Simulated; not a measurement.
## Which arrangement of a defect in β-Si3N4 is lowest?

Calculated with an electronic-structure code (density functional theory, PAW, plane waves); no spin–orbit coupling unless a column names it. Supercell Si18N25, charge −1, a = 7.625 Å, b = 7.625 Å, c = 8.731 Å, α = 90.00°, β = 90.00°, γ = 120.00°, the single k point (¼, ¼, ¼) without its symmetry partners. All starts hold the same atoms, so total energies compare directly. Each was relaxed with PBEsol in a fixed cell; other functionals are single points on PBEsol atoms.

Starts (places in fractions of the cell):
- start 1: N started in the widest void at (0.068, 0.075, 0.448)
- start 2: an added N started as a split pair with a N atom at (0.700, 0.670, 0.417)

Task: Which start is likely to end lowest, and by about how much?

Result: PBEsol: start 2, by 0.22 eV over the next; HSE06: start 2, by 0.23 eV over the next.

```tsv
start	PBEsol energy above the lowest (eV)	HSE06 energy above the lowest (eV)	moment (μB; PBEsol, HSE06)	nearest atoms at the end (Å)
start 1	0.22	0.23	0 (no spin)	N 1.49, Si 1.66, Si 1.98, N 2.28
start 2	0.00	0.00	0 (no spin)	N 1.53, Si 1.68, Si 1.77, Si 2.24
```

The functionals agree on the lowest. By HSE06 the Boltzmann weight of the second against the lowest is about 0.07 at 1000 K, before site counts and vibrations. In start 1 an atom moved over 1.2 Å, so the end is another structure than the start's name says. All ends ran without spin; a pair of light atoms that share a site can have a triplet below.

Nearest atoms count from the first placed atom, else from the first vacant site. Each end is a point of small forces, not tested as a minimum, and a lower structure may exist that no start reached.

Time and hardware: 5 timed runs behind this (inputs of 43 atoms) took 4 to 50 s of wall time each (median 12 s), on 7 to 8 threads of Arm Neoverse V2, plus one NVIDIA GB300 GPU for 3 of the runs. Of these: PBEsol relaxation, 12 s on one NVIDIA GB300 GPU, with 8 threads; HSE06 single point (2 runs), 11 to 41 s each on 7 to 8 threads, plus one NVIDIA GB300 GPU for one of the runs. The times give a sense of scale, and aren't a controlled comparison. The hosts were shared with other jobs. The program was a development build.
